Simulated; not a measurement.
TiB and its competing phases

Method: DFT PBE, scalar-relativistic, plane waves, PAW. Settings: cutoff 420 eV, Γ-centred meshes spaced at most about 0.3 Å⁻¹, and about 0.25 Å⁻¹ or finer for metals (2π included), Gaussian smearing. No spin polarisation.

Energies over the elements count from the elements' standard structures at the same level, with no fitted energy shifts.

These are static total energies at zero pressure. For metals, differences of a few meV/atom aren't resolved.

The competitors are the elements and 5 reference phases of this chemical system (from databases or known types: Ti2B, Ti3B, Ti3B4, TiB, TiB2), relaxed at the same level; other known phases may be missing.

The candidate was reached from: PbSe type (Cmcm).

```
Ti B
1.0
     1.64219   -4.24402    0.00000
     1.64219    4.24402    0.00000
     0.00000    0.00000    3.05360
Ti B
2 2
Direct
  0.85622 0.14378 0.75000
  0.14378 0.85622 0.25000
  0.55821 0.44179 0.75000
  0.44179 0.55821 0.25000
```

Question: Where does it stand against these competitors?

Answer: Too close to call. Its formation energy is -0.837 eV/atom. The lowest competing phase at this composition is this:

```
phase    space group  source  share of atoms  ΔE_f (eV/atom)
  TiB  Pnma (No. 62)     COD          1.0000          -0.842
```

The candidate lies level with this phase within the noise. The candidate matches no cell in the subsets of the Crystallography Open Database and the Materials Project at hand. It has the CrB type. It holds B–B chains (shortest 1.82 Å).
